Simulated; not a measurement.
## From formation energies to a reaction energy: Al2Cu3

All numbers below come from DFT PBE, scalar-relativistic, plane waves, PAW. All cells share a 420 eV cutoff and Γ-centred k meshes spaced at most about 0.3 Å⁻¹ (about 0.25 or finer for metals, 2π included). No spin polarisation.

Formation energies are uncorrected and refer to the elements' standard structures at the same level.

All energies are static (0 K, no zero-point motion).

A trial structure of Al2Cu3 (reached from: Al and Cu ordered on hcp sites; relaxed: space group P6_3/mmc (No. 194), a = 2.739 Å, c = 20.913 Å) has a formation energy of -0.001 eV/atom. At its composition the lowest mixture among the elements and 6 reference phases computed alike (others may be missing) consists of these:

| phase | source | ΔE_f (eV/atom) |
| --- | --- | --- |
| AlCu (P-1) | Materials Project | -0.220 |
| Al4Cu9 (P-43m) | Materials Project | -0.217 |

Task: Write the balanced decomposition and find its energy per atom, per formula unit and per mole of formula units.

Result: Balancing Al and Cu gives 5 Al2Cu3 → 6 AlCu + Al4Cu9. The left side holds 25 atoms, and the products take 12/25 (AlCu) and 13/25 (Al4Cu9) of them. The mixture therefore lies at 12/25 × (-0.220) + 13/25 × (-0.217) = -0.218 eV/atom. The reaction energy is -0.218 − (-0.001) = -0.217 eV/atom. Times 5 atoms that is -1.085 eV per Al2Cu3, and times 96.485 it is -105 kJ per mole of Al2Cu3. Decomposition is downhill, so the trial structure is unstable against this mixture.
